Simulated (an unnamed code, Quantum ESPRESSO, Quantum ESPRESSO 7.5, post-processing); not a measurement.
## Gate doping of Cl-SiC-Cl chair, 1 layer

How rigid are the bands of Cl-SiC-Cl chair, 1 layer under field-effect doping?

Calculated with Quantum ESPRESSO 7.5; plane-wave DFT, PBE, GBRV ultrasoft pseudopotentials (geometry by the unnamed code with PAW datasets; geometry under PBE).

Most raw output is cut from this account.

## 1. Starting point

The cell holds 4 atoms: 2 Cl, 1 C and 1 Si. Its edges and angles: a = 3.086 Å, b = 3.086 Å, c = 26.533 Å, α = 90.0°, β = 90.0°, γ = 120.0°. Vacuum lies along c.

This sheet is a model structure: its symmetry is held, and its stability is not tested here.

## 2. Geometry from the unnamed code

The geometry comes first, from a plane-wave PAW code, so that the later runs on this slab share one structure.

Input file input.yaml:

```yaml
crystal:
  lattice:
    - [3.0855, 0.0, 0.0]
    - [-1.54275, 2.6721213834, 0.0]
    - [0.0, 0.0, 26.5333333333]
  atoms:
    - { symbol: Cl, position: [0.6666666667, 0.3333333333, 0.4145728643] }
    - { symbol: C, position: [0.6666666667, 0.3333333333, 0.4816582915] }
    - { symbol: Si, position: [0.3333333333, 0.6666666667, 0.5051507538] }
    - { symbol: Cl, position: [0.3333333333, 0.6666666667, 0.5854271357] }
kpoints:
  mp_grid: { grid: [12, 12, 1] }
hamiltonian:
  xc: pbe
scf:
  occupations: { method: fermi_dirac, width: 0.05 }
  convergence: { dr2_threshold: 1.0e-08 }
efield:
  axis: 3
  dipole_correction: true
  ramp_position: 0.97
  ramp_width: 0.04
relax:
  f_tol: 0.01
  cell: { fix: [c, alpha, beta] }
output:
  write_potential: true
  write_density: true
  volumetric_format: npy
```

Run with:

```bash
dft run input.yaml --threads 4 --pin off --max-ram 8192MiB --backend cpu --events-out ev --progress --plain --runs-dir out
```

Run time: 15 s. Hardware: 4 threads of Arm Neoverse V2, shared host; peak memory 0.57 GiB.

Relaxation path:

```csv
step,energy less that of the first step (eV),largest force component (eV/Å),pressure (GPa),volume (Å³)
1,0.0000,1.5771,2.58,218.76
2,-0.3925,1.3478,1.23,240.54
3,-0.4644,0.2208,0.36,243.74
4,-0.4686,0.0197,0.05,245.54
5,-0.4686,0.0658,0.01,245.84
6,-0.4687,0.0031,-0.01,246.06
7*,-0.4787,0.0031,0.05,246.06
8,-0.4787,0.0029,0.00,246.59
9*,-0.4788,0.0029,0.00,246.59
```

Relaxation steps marked * repeat the geometry before them on a plane-wave basis chosen anew for their cell, so energy and pressure can jump there.

```csv
cell as run,before,after,change
a (Å),3.086,3.276,+6.2 %
b (Å),3.086,3.276,+6.2 %
```

The atoms that moved most (Å, along periodic axes as changes of fractional coordinates times the final cell, across vacuum about the mean position):

```csv
atom,dx,dy,dz,length
Cl4,0.000,0.000,-0.087,0.087
C2,0.000,0.000,0.073,0.073
Cl1,0.000,0.000,0.017,0.017
```

The relaxed structure:

```xyz
4
Lattice="3.2759 0.0000 0.0000 -1.6379 2.8370 0.0000 0.0000 0.0000 26.5333" Properties=species:S:1:pos:R:3
Cl    1.6379    0.9457   11.0169
C     1.6379    0.9457   12.8526
Si    0.0000    1.8913   13.4004
Cl    0.0000    1.8913   15.4467
```

This step gave:

```
free energy                                                      : -3046.8088 eV
Fermi energy                                                     : -1.380 eV
gap by band count                                                : 2.235 eV
symmetry operations                                              : 6
dipole along the normal                                          : -0.008437 e·Å
vacuum level at the upper face over a Fermi level inside the gap : 4.526 eV
vacuum level at the lower face over a Fermi level inside the gap : 4.361 eV
```

## 3. Ground state: neutral sheet, no gate

The neutral sheet is the reference for densities and bands.

Level of this step: plane-wave DFT, PBE, GBRV ultrasoft pseudopotentials (Quantum ESPRESSO 7.5).

Input file g0.in:

```
&control
  prefix = 'g0'
  outdir = './out'
  pseudo_dir = './pseudo'
  calculation = 'scf'
  tprnfor = .true.
  tefield = .true.
  dipfield = .true.
/
&system
  ibrav = 0
  nat = 4
  ntyp = 3
  ecutwfc = 40
  ecutrho = 200
  occupations = 'smearing'
  smearing = 'fd'
  degauss = 0.004
  edir = 3
  emaxpos = 0.206593
  eopreg = 0.01
  eamp = 0.0
  nbnd = 17
/
&electrons
  conv_thr = 1e-07
  mixing_beta = 0.4
  electron_maxstep = 120
  mixing_mode = 'local-TF'
/
ATOMIC_SPECIES
  Cl  35.4500  cl_pbe_v1.4.uspp.F.UPF
  C   12.0110  c_pbe_v1.2.uspp.F.UPF
  Si  28.0850  si_pbe_v1.uspp.F.UPF
CELL_PARAMETERS angstrom
  3.27585112928460 -0.00000000000000 -0.00000000000000
  -1.63792556464230 2.83697029697641 0.00000000000000
  -0.00000000000000 0.00000000000000 26.53333333330000
ATOMIC_POSITIONS crystal
  Cl  0.666666666667 0.333333333333 0.415211148167
  C   0.666666666667 0.333333333333 0.484395111038
  Si  0.333333333333 0.666666666667 0.505040320801
  Cl  0.333333333333 0.666666666667 0.582162465293
K_POINTS automatic
  12 12 1 0 0 0
```

Run with:

```bash
OMP_NUM_THREADS=1 mpirun -n 4 pw.x -nk 4 -in g0.in > g0.out
```

Read from the output:

| Quantity | Value |
| --- | --- |
| free energy | -1193.8692 eV |
| Fermi energy | -1.396 eV |
| dipole along the normal | -0.009056 e·Å |
| valence top, on the run's zero | -2.564 eV |
| conduction bottom, on the run's zero | -0.3164 eV |
| gap by band count | 2.248 eV |

The run needed 19 iterations to bring the estimated error under 1e-07 Ry.

## 4. Valence density

plot_num = 0 writes the valence density.

Input file g0.rho.in:

```
&inputpp
  prefix = 'g0'
  outdir = './out'
  filplot = 'g0.rho.dat'
  plot_num = 0
/
```

Run with:

```bash
OMP_NUM_THREADS=1 mpirun -n 4 pp.x -in g0.rho.in > g0.rho.out
```

This step gave:

| Quantity | Value |
| --- | --- |
| electrons by integration | 22.00 e |

The valence density, planar mean oscillates, so the rows of the table below give means over windows of 1 Å about each position, cut where the curve ends. Its maxima inside the range that stand out by 2 % of the span (Å: e/Å³): 10.8: 0.526, 13.0: 0.563, 15.6: 0.504. Its minima: 12.0: 0.218, 14.2: 0.178.

Mean over planes. The valence density, planar mean by z; means over each step:

```csv
z (Å),"valence density, planar mean (e/Å³)"
7,3.0e-6
8,9.9e-5
9,0.00383
10,0.128
11,0.487
12,0.281
13,0.488
14,0.217
15,0.409
16,0.331
17,0.0222
18,6.0e-4
19,1.7e-5
```

Valence density in the ca plane at fractional y = 0.333, with atoms of Cl and C within 0.2 Å of it. It is the smooth field of the valence electrons, not physical close to the nuclei.

Ten even steps from '0' (-0.2 e/Å³) to '9' (1.6 e/Å³), each cell a mean:
```
11111111111111111136753345432112211111111111
11111111111111111269996579732111111111111111
11111111111111111376088787842111111111111111
11111111111111111279697689842111111111111111
11111111111111111248974357532111111111111111
11111111111111111123432233322122221111111111
11111111111111111111111122222223432111111111
11111111111111111111111112222223432111111111
11111111111111111112221123322123322111111111
```
Columns run along c (16.0 Å, from fractional 0.15 to 0.75 of the cell), rows up along a (3.3 Å). Atoms in or near the plane, at fractional coordinates: Cl at (0.42, 0.67), C at (0.48, 0.67).

## 5. Potential by pp.x

The neutral sheet's potential is written as the reference.

Input file g0.pot.in:

```
&inputpp
  prefix = 'g0'
  outdir = './out'
  filplot = 'g0.pot.dat'
  plot_num = 11
/
```

Run with:

```bash
OMP_NUM_THREADS=1 mpirun -n 4 pp.x -in g0.pot.in > g0.pot.out
```

## 6. Bands along a path: neutral sheet, no gate

A bands run reads the converged density and follows the path given under K_POINTS.

g0.bands.in, as its differences from the input of step 3:

```diff
@@ -1,7 +1,6 @@
 &control
-  prefix = 'g0'
+  prefix = 'g0.bands'
   outdir = './out'
   pseudo_dir = './pseudo'
-  calculation = 'scf'
-  tprnfor = .true.
+  calculation = 'bands'
   tefield = .true.
@@ -43,3 +42,7 @@
   Cl  0.333333333333 0.666666666667 0.582162465293
-K_POINTS automatic
-  12 12 1 0 0 0
+K_POINTS crystal_b
+4
+  0.0000000000 0.0000000000 0.0000000000 14
+  0.5000000000 0.0000000000 0.0000000000 14
+  0.3333333333 0.3333333333 0.0000000000 14
+  0.0000000000 0.0000000000 0.0000000000 1
```

Run with:

```bash
cp -r out/g0.save out/g0.bands.save
cp out/g0.xml out/g0.bands.xml
OMP_NUM_THREADS=1 mpirun -n 4 pw.x -nk 4 -in g0.bands.in > g0.bands.out
```

This step gave:

* valence top, on the run's zero: -2.566 eV
* conduction bottom, on the run's zero: -0.3182 eV
* gap by band count: 2.247 eV

Band numbers count within the set of bands kept for display. Electronic bands along the path, in eV, zero at the highest filled level of the SCF mesh; v1 is the highest filled band, c1 the lowest empty one:

```csv
point,v4,v3,v2,v1,c1,c2,c3,c4
Γ,-1.27,-1.27,0.00,0.00,2.25,3.11,4.98,5.39
halfway,-2.87,-1.89,-1.64,-0.42,2.91,3.62,5.39,6.25
M,-3.82,-3.19,-1.99,-0.78,2.37,3.72,4.93,6.85
halfway,-3.77,-3.07,-2.52,-1.49,3.75,4.07,5.24,6.45
K,-3.76,-3.17,-2.52,-2.41,3.99,5.11,5.47,6.92
halfway,-2.96,-2.35,-1.73,-0.85,3.28,4.63,5.25,5.56
Γ,-1.27,-1.27,0.00,0.00,2.25,3.11,4.98,5.39
```

Along this path the valence top lies at Γ and the conduction bottom at Γ.

## 7. Ground state: charge 0.0165 e against a gate

gate = .true. adds a charged plate at zgate that balances tot_charge; a barrier (block_1 to block_2, block_height) keeps the electrons off it, and dipfield leaves the far side free of field. Negative tot_charge adds electrons. The total energies that the log prints beside a gate are not used here.

g1.in, as its differences from the input of step 3:

```diff
@@ -1,3 +1,3 @@
 &control
-  prefix = 'g0'
+  prefix = 'g1'
   outdir = './out'
@@ -8,2 +8,3 @@
   dipfield = .true.
+  gate = .true.
 /
@@ -22,2 +23,8 @@
   eamp = 0.0
+  zgate = 0.218593
+  block = .true.
+  block_1 = 0.143216
+  block_2 = 0.29397
+  block_height = 2.0
+  tot_charge = 0.0165
   nbnd = 17
@@ -29,2 +36,3 @@
   mixing_mode = 'local-TF'
+  startingpot = 'file'
 /
```

Run with:

```bash
cp -r out/g0.save out/g1.save
OMP_NUM_THREADS=1 mpirun -n 4 pw.x -nk 4 -in g1.in > g1.out
```

This step gave:

| Quantity | Value |
| --- | --- |
| Fermi energy | -2.628 eV |

Routines nest. By routine:

```csv
routine,calls
PWSCF,1
electrons,1
c_bands,12
cegterg,60
h_psi,398
fftw,7444
vloc_psi,398
mix_rho,12
sum_band,12
ffts,1378
newd,13
addusdens,12
sum_band:loo,12
calbec,478
```

The run needed 12 iterations to bring the estimated error under 1e-07 Ry.

## 8. Valence density

Input file g1.rho.in:

```
&inputpp
  prefix = 'g1'
  outdir = './out'
  filplot = 'g1.rho.dat'
  plot_num = 0
/
```

Run with:

```bash
OMP_NUM_THREADS=1 mpirun -n 4 pp.x -in g1.rho.in > g1.rho.out
```

Read from the output:

- electrons by integration: 21.98 e

The density integrates to 21.983 electrons, as the 21.98 of the input ask.

## 9. Electrostatic potential

The potential should show the barrier, the kink at the plate, the step of the dipole correction and a flat far side.

Input file g1.pot.in:

```
&inputpp
  prefix = 'g1'
  outdir = './out'
  filplot = 'g1.pot.dat'
  plot_num = 11
/
```

Run with:

```bash
OMP_NUM_THREADS=1 mpirun -n 4 pp.x -in g1.pot.in > g1.pot.out
```

Electrostatic potential energy of an electron, with the sawtooth; zero at the Fermi level. Potential energy, planar mean against z:

```csv
z (Å),"potential energy, planar mean (eV)"
0.0,5.61
0.5,5.61
1.0,5.61
1.5,5.61
2.0,5.61
2.5,5.61
3.0,5.61
3.5,5.61
4.0,26.1
4.5,32.8
5.0,32.8
5.5,33.0
6.0,34.0
6.5,33.9
7.0,33.7
7.5,32.8
8.0,6.16
8.5,5.99
9.0,5.81
9.5,5.50
10.0,4.37
10.5,-1.70
11.0,-12.7
11.5,-3.92
12.0,0.966
12.5,-5.59
13.0,-14.9
13.5,-12.3
14.0,-4.23
14.5,1.20
15.0,-4.48
15.5,-12.6
16.0,-1.09
16.5,4.49
17.0,5.43
17.5,5.58
18.0,5.60
18.5,5.61
19.0,5.61
19.5,5.61
20.0,5.61
20.5,5.61
21.0,5.61
21.5,5.61
22.0,5.61
22.5,5.61
23.0,5.61
23.5,5.61
24.0,5.61
24.5,5.61
25.0,5.61
25.5,5.61
26.0,5.61
```

## 10. Induced charge

Planar mean against z:

```csv
z (Å),planar mean (e/Å³)
6,-6.7e-8
7,-1.8e-6
8,-1.8e-5
9,-1.5e-4
10,-0.00111
11,-4.6e-4
12,2.2e-4
13,-4.5e-4
14,9.1e-5
15,1.3e-5
16,-1.1e-5
17,-1.7e-6
18,2.1e-9
```

Table of running integral, electrons below z by z:

```csv
z (Å),"running integral, electrons below z (e/Å²)"
6.5,-1.3e-7
7.0,-6.6e-7
7.5,-3.1e-6
8.0,-1.0e-5
8.5,-2.6e-5
9.0,-7.7e-5
9.5,-2.3e-4
10.0,-6.5e-4
10.5,-0.00130
11.0,-0.00169
11.5,-0.00177
12.0,-0.00170
12.5,-0.00161
13.0,-0.00181
13.5,-0.00183
14.0,-0.00177
14.5,-0.00175
15.0,-0.00175
15.5,-0.00176
16.0,-0.00177
16.5,-0.00177
17.0,-0.00178
17.5,-0.00178
18.0,-0.00178
18.5,-0.00178
19.0,-0.00178
19.5,-0.00178
20.0,-0.00178
20.5,-0.00178
21.0,-0.00178
21.5,-0.00178
22.0,-0.00178
22.5,-0.00178
23.0,-0.00178
23.5,-0.00178
24.0,-0.00178
24.5,-0.00178
25.0,-0.00178
25.5,-0.00178
26.0,-0.00178
```

## 11. Ground state: charge 0.0495 e against a gate

g2.in, as its differences from the input of step 7:

```diff
@@ -1,3 +1,3 @@
 &control
-  prefix = 'g1'
+  prefix = 'g2'
   outdir = './out'
@@ -28,3 +28,3 @@
   block_height = 2.0
-  tot_charge = 0.0165
+  tot_charge = 0.0495
   nbnd = 17
```

Run with:

```bash
cp -r out/g1.save out/g2.save
OMP_NUM_THREADS=1 mpirun -n 4 pw.x -nk 4 -in g2.in > g2.out
```

This step gave:

```
Fermi energy : -2.948 eV
```

## 12. Density by pp.x

Input file g2.rho.in:

```
&inputpp
  prefix = 'g2'
  outdir = './out'
  filplot = 'g2.rho.dat'
  plot_num = 0
/
```

Run with:

```bash
OMP_NUM_THREADS=1 mpirun -n 4 pp.x -in g2.rho.in > g2.rho.out
```

Read from the output:

* electrons by integration: 21.95 e

## 13. Potential by pp.x

The vacuum level is read from the electrostatic potential (plot_num = 11), averaged over planes.

Input file g2.pot.in:

```
&inputpp
  prefix = 'g2'
  outdir = './out'
  filplot = 'g2.pot.dat'
  plot_num = 11
/
```

Run with:

```bash
OMP_NUM_THREADS=1 mpirun -n 4 pp.x -in g2.pot.in > g2.pot.out
```

## 14. Bands along a path: charge 0.0495 e against a gate

g2.bands.in, as its differences from the input of step 6:

```diff
@@ -1,3 +1,3 @@
 &control
-  prefix = 'g0.bands'
+  prefix = 'g2.bands'
   outdir = './out'
@@ -7,2 +7,3 @@
   dipfield = .true.
+  gate = .true.
 /
@@ -21,2 +22,8 @@
   eamp = 0.0
+  zgate = 0.218593
+  block = .true.
+  block_1 = 0.143216
+  block_2 = 0.29397
+  block_height = 2.0
+  tot_charge = 0.0495
   nbnd = 17
```

Run with:

```bash
cp -r out/g2.save out/g2.bands.save
cp out/g2.xml out/g2.bands.xml
OMP_NUM_THREADS=1 mpirun -n 4 pw.x -nk 4 -in g2.bands.in > g2.bands.out
```

This step gave:

- valence top, on the run's zero: -2.926 eV
- conduction bottom, on the run's zero: -0.6479 eV
- gap by band count: 2.278 eV

Band numbers count within the set of bands kept for display. The electronic bands at the labelled points (eV, zero at the Fermi level; # counts the bands kept):

```csv
point,#5,#6,#7,#8,#9,#10,#11,#12
Γ,-1.28,-1.28,0.02,0.02,2.30,3.23,5.11,5.57
halfway,-2.87,-1.85,-1.65,-0.40,2.96,3.71,5.46,6.44
M,-3.81,-3.15,-1.99,-0.75,2.36,3.80,4.95,6.87
halfway,-3.76,-3.03,-2.52,-1.45,3.80,4.10,5.26,6.46
K,-3.76,-3.17,-2.47,-2.37,4.08,5.11,5.48,6.91
halfway,-2.96,-2.32,-1.72,-0.82,3.38,4.65,5.26,5.63
Γ,-1.28,-1.28,0.02,0.02,2.30,3.23,5.11,5.57
```

An edge by band count lies at the Fermi level or within reach of the smearing, so that band is partly filled.

Along this path the valence top lies at Γ and the conduction bottom at Γ.

## 15. Induced charge

Table of planar mean by z:

```csv
z (Å),planar mean (e/Å³)
6,-6.7e-8
7,-1.8e-6
8,-2.9e-5
9,-3.9e-4
10,-0.00332
11,-0.00143
12,6.6e-4
13,-0.00132
14,2.4e-4
15,1.2e-5
16,1.3e-5
17,7.3e-6
18,7.4e-7
19,5.9e-8
```

Table of running integral, electrons below z by z:

z (Å), running integral, electrons below z (e/Å²) and a bar from the least value:
```
        6    0.00000 ##############################
        7    0.00000 ##############################
        8   -0.00001 ##############################
        9   -0.00018 #############################
       10   -0.00186 ####################
       11   -0.00505 ##
       12   -0.00512 ##
       13   -0.00542 
       14   -0.00532 #
       15   -0.00528 #
       16   -0.00535 
       17   -0.00533 #
       18   -0.00533 #
       19   -0.00533 #
       20   -0.00533 #
       21   -0.00533 #
       22   -0.00533 #
       23   -0.00533 #
       24   -0.00533 #
       25   -0.00533 #
       26   -0.00533 #
```

## 16. Ground state: charge 0.0989 e against a gate

g3.in, as its differences from the input of step 11:

```diff
@@ -1,3 +1,3 @@
 &control
-  prefix = 'g2'
+  prefix = 'g3'
   outdir = './out'
@@ -28,3 +28,3 @@
   block_height = 2.0
-  tot_charge = 0.0495
+  tot_charge = 0.0989
   nbnd = 17
```

Run with:

```bash
cp -r out/g2.save out/g3.save
OMP_NUM_THREADS=1 mpirun -n 4 pw.x -nk 4 -in g3.in > g3.out
```

Read from the output:

| Property | Result |
| --- | --- |
| Fermi energy | -3.392 eV |

## 17. Valence density

Input file g3.rho.in:

```
&inputpp
  prefix = 'g3'
  outdir = './out'
  filplot = 'g3.rho.dat'
  plot_num = 0
/
```

Run with:

```bash
OMP_NUM_THREADS=1 mpirun -n 4 pp.x -in g3.rho.in > g3.rho.out
```

This step gave:

| Item | Value |
| --- | --- |
| electrons by integration | 21.90 e |

## 18. Electrostatic potential

Input file g3.pot.in:

```
&inputpp
  prefix = 'g3'
  outdir = './out'
  filplot = 'g3.pot.dat'
  plot_num = 11
/
```

Run with:

```bash
OMP_NUM_THREADS=1 mpirun -n 4 pp.x -in g3.pot.in > g3.pot.out
```

Each curve counts from the Fermi level of its own run.

The runs together. The potential energy by z:

```csv
z (Å),1.8×10¹³ holes per cm² (eV),5.3×10¹³ holes per cm² (eV),1.06×10¹⁴ holes per cm² (eV)
0,5.61,5.66,5.70
1,5.61,5.66,5.70
2,5.61,5.66,5.70
3,5.61,5.66,5.70
4,26.1,26.2,26.2
5,32.8,32.9,32.9
6,34.0,36.8,41.0
7,33.7,35.8,39.1
8,6.16,7.67,9.94
9,5.81,6.69,7.99
10,4.37,4.68,5.12
11,-12.7,-12.6,-12.5
12,0.966,1.04,1.11
13,-14.9,-14.9,-14.8
14,-4.23,-4.18,-4.14
15,-4.48,-4.43,-4.40
16,-1.09,-1.04,-1.00
17,5.43,5.48,5.52
18,5.60,5.66,5.69
19,5.61,5.66,5.70
20,5.61,5.66,5.70
21,5.61,5.66,5.70
22,5.61,5.66,5.70
23,5.61,5.66,5.70
24,5.61,5.66,5.70
25,5.61,5.66,5.70
26,5.61,5.66,5.70
```

## 19. Bands along a path: charge 0.0989 e against a gate

g3.bands.in, as its differences from the input of step 14:

```diff
@@ -1,3 +1,3 @@
 &control
-  prefix = 'g2.bands'
+  prefix = 'g3.bands'
   outdir = './out'
@@ -27,3 +27,3 @@
   block_height = 2.0
-  tot_charge = 0.0495
+  tot_charge = 0.0989
   nbnd = 17
```

Run with:

```bash
cp -r out/g3.save out/g3.bands.save
cp out/g3.xml out/g3.bands.xml
OMP_NUM_THREADS=1 mpirun -n 4 pw.x -nk 4 -in g3.bands.in > g3.bands.out
```

This step gave:

| Quantity | Value |
| --- | --- |
| valence top, on the run's zero | -3.294 eV |
| conduction bottom, on the run's zero | -1.015 eV |
| gap by band count | 2.280 eV |

(Continued in part 2 of 2.)

[Logs are printed without paths, hosts, clocks, repeated set-up lines and the standing remarks that a program may print on its own settings, such as how far it seeks lower states.]

[Hosts, paths, dates, database ids (printed as entryN), source tags and the programs' standing remarks are cut or masked in the printed files.]

[Maps of the electrostatic potential energy from the unnamed code leave out the sawtooth potential of an applied field or a dipole correction, so their vacuum need not be flat; planar profiles and work functions include it.]
